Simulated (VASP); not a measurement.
**A VASP 6.6.1 relaxation on CaS**

INCAR

```
MAXMIX = 10
NSW = 40
ENCUT = 600
IBRION = 2
LREAL = .FALSE.
EDIFF = 1E-7
NBANDS = 15
NELM = 120
ISMEAR = -1
GGA = CA
LCHARG = .FALSE.
LASPH = .TRUE.
EDIFFG = -5E-3
PREC = Accurate
LWAVE = .FALSE.
SIGMA = 0.02
ISIF = 3
```

KPOINTS

```
KPOINTS created by Atomic Simulation Environment
0
Gamma
8 8 8
0 0 0
```

POSCAR

```
Ca S
 1.0000000000000000
     0.0000000000000000    2.8565782364196779    2.8565782364196779
     2.8565782364196779    0.0000000000000000    2.8565782364196779
     2.8565782364196779    2.8565782364196779    0.0000000000000000
 Ca  S
   1   1
Cartesian
  0.0000000000000000  0.0000000000000000 -0.0000000000000000
  2.8565782364196779  2.8565782364196779  2.8565782364196779
```

The recommended LDA PAW datasets give the neutral cell 16 valence electrons.

Command

```
mpirun -np 1 vasp_std
```

OSZICAR

```
N       E                     dE             d eps       ncg     rms          rms(c)
DAV:   1     0.118891423011E+03    0.11889E+03   -0.82430E+03   870   0.112E+03
DAV:   2    -0.655126107757E+01   -0.12544E+03   -0.11899E+03  1080   0.266E+02
DAV:   3    -0.114569367064E+02   -0.49057E+01   -0.48647E+01  1187   0.513E+01
DAV:   4    -0.116875170027E+02   -0.23058E+00   -0.23042E+00  1256   0.935E+00
DAV:   5    -0.116890694966E+02   -0.15525E-02   -0.15523E-02  1122   0.908E-01    0.514E+00
DAV:   6    -0.114160352178E+02    0.27303E+00   -0.39308E-01  1031   0.330E+00    0.331E+00
DAV:   7    -0.113893958225E+02    0.26639E-01   -0.86098E-02  1144   0.191E+00    0.164E+00
DAV:   8    -0.113864004272E+02    0.29954E-02   -0.13859E-02  1052   0.101E+00    0.294E-01
DAV:   9    -0.113860489172E+02    0.35151E-03   -0.98261E-04  1059   0.287E-01    0.925E-02
DAV:  10    -0.113860934517E+02   -0.44535E-04   -0.14659E-04  1309   0.897E-02    0.169E-02
...
       N       E                     dE             d eps       ncg     rms          rms(c)
DAV:   1    -0.114619462462E+02   -0.30446E-01   -0.70144E-01  1199   0.786E+00    0.110E+00
DAV:   2    -0.114356243378E+02    0.26322E-01   -0.14384E-01  1213   0.348E+00    0.166E+00
DAV:   3    -0.114336347959E+02    0.19895E-02   -0.91047E-03  1279   0.898E-01    0.248E-01
DAV:   4    -0.114343478445E+02   -0.71305E-03   -0.13444E-03  1302   0.308E-01    0.876E-02
DAV:   5    -0.114343759949E+02   -0.28150E-04   -0.61775E-05  1161   0.629E-02    0.138E-02
DAV:   6    -0.114343803290E+02   -0.43341E-05   -0.69323E-06  1313   0.287E-02    0.693E-03
DAV:   7    -0.114343797769E+02    0.55206E-06   -0.20779E-06  1552   0.954E-03    0.593E-03
DAV:   8    -0.114343797594E+02    0.17496E-07   -0.16355E-07   810   0.460E-03
   3 F= -.11434380E+02 E0= -.11434380E+02  d E =-.482831E-01
```

Standard output (part)

```
POSCAR found type information on POSCAR CaS
 POSCAR found :  2 types and       2 ions
 LDA part: xc-table for (Slater(with rela. corr.)+CA(PZ))
 , standard interpolation
 POSCAR, INCAR and KPOINTS ok, starting setup
 WAVECAR not read
 entering main loop
 curvature:   0.00 expect dE= 0.000E+00 dE for cont linesearch  0.000E+00
 search vector abs. value=  0.114E+00
 bond charge predicted
 trial-energy change:   -0.045404  1 .order   -0.042273   -0.114441    0.029895
 bond charge predicted
 curvature:  -0.39 expect dE=-0.101E-06 dE for cont linesearch -0.101E-06
 search vector abs. value=  0.256E-06
 reached required accuracy - stopping structural energy minimisation
```

From OUTCAR

```
k-points           NKPTS =     29   k-points in BZ     NKDIM =     29   number of bands    NBANDS=     15

   NELECT =      16.0000    total number of electrons

   dimension x,y,z NGX =    32 NGY =   32 NGZ =   32
   dimension x,y,z NGXF=    64 NGYF=   64 NGZF=   64

  energy-cutoff  :      600.00
  volume of cell :       43.26
      direct lattice vectors                 reciprocal lattice vectors
     0.000000000  2.786157184  2.786157184    -0.179458648  0.179458648  0.179458648
     2.786157184 -0.000000000  2.786157184     0.179458648 -0.179458648  0.179458648
     2.786157184  2.786157184 -0.000000000     0.179458648  0.179458648 -0.179458648

 k-points in reciprocal lattice and weights: KPOINTS created by Atomic Simulation Env
   0.00000000  0.00000000  0.00000000       0.002
   0.12500000  0.00000000  0.00000000       0.016
   0.25000000  0.00000000  0.00000000       0.016
   0.37500000  0.00000000  0.00000000       0.016
   0.50000000  0.00000000  0.00000000       0.008
   0.12500000  0.12500000  0.00000000       0.012
   0.25000000  0.12500000  0.00000000       0.047
   0.37500000  0.12500000  0.00000000       0.047
   ...

 E-fermi :   3.4878

 k-point     1 :       0.0000    0.0000    0.0000
  band No.  band energies     occupation
      1     -35.4802      2.00000
      2     -16.7667      2.00000
      3     -16.7667      2.00000
      4     -16.7667      2.00000
      5      -8.4700      2.00000
      6       3.0478      2.00000
      7       3.0478      2.00000
      8       3.0478      2.00000
      9       6.9837      0.00000
     10       6.9837      0.00000
     11       6.9837      0.00000
     12       7.3535      0.00000
     13       7.6852      0.00000
     14       7.6852      0.00000
     15      13.8251      0.00000

 k-point     2 :       0.1250    0.0000    0.0000
  band No.  band energies     occupation
      1     -35.4776      2.00000
      2     -16.8033      2.00000
      3     -16.7693      2.00000
      4     -16.7693      2.00000
      5      -8.3388      2.00000
      6       2.3151      2.00000
      7       2.7773      2.00000
      8       2.7773      2.00000
      9       7.0250      0.00000
     10       7.2370      0.00000
     11       7.2370      0.00000
     12       8.1386      0.00000
     13       8.1529      0.00000
     14       8.1529      0.00000
     15      14.1104      0.00000

 k-point     3 :       0.2500    0.0000    0.0000
  band No.  band energies     occupation
      1     -35.4714      2.00000
      2     -16.8894      2.00000
      3     -16.7757      2.00000
      4     -16.7757      2.00000
      5      -8.0052      2.00000
      6       1.0359      2.00000
      7       2.2615      2.00000
      8       2.2615      2.00000
      9       7.1748      0.00000
     10       7.8757      0.00000
     11       7.8757      0.00000
     12       9.2960      0.00000
     13       9.2960      0.00000
     14       9.5296      0.00000
     15      13.6557      0.00000

 ...

  Total        0.0018823      0.0018823      0.0018823      0.0000000      0.0000000      0.0000000
  in kB        0.0697189      0.0697189      0.0697189      0.0000000      0.0000000      0.0000000
  external PRESSURE =       0.0697189 kB  Pullay stress =       0.0000000 kB

 POSITION                                       TOTAL-FORCE (eV/Angst)
 -----------------------------------------------------------------------------------
      0.00000      0.00000      0.00000         0.000000      0.000000     -0.000000
      2.78616      2.78616      2.78616         0.000000      0.000000      0.000000
 -----------------------------------------------------------------------------------
    total drift:                                0.000000     -0.000000     -0.000000

  FREE ENERGIE OF THE ION-ELECTRON SYSTEM (eV)
  ---------------------------------------------------
  free  energy   TOTEN  =       -11.4343797594 eV

  energy  without entropy=      -11.4343797594  energy(sigma->0) =      -11.43437976
```

```tsv
ionic step	ΔE (meV/atom)	volume (Å³)	largest force (eV/Å)	pressure (GPa)	electronic steps
1	0.0	46.62	0.000	-4.32	13
2	-22.7	42.50	0.000	1.24	12
3	-24.1	43.26	0.000	0.01	8
```

It converged. Results: relaxed cell vector lengths 3.940, 3.940, 3.940 Å; relaxed cell volume 43.26 Å³.

On sound settings the LDA relaxation ends at 43.26 Å³.

The run took about 70 s on one core of a shared host (Intel Xeon Platinum 8488C) and held 0.18 GiB at most.
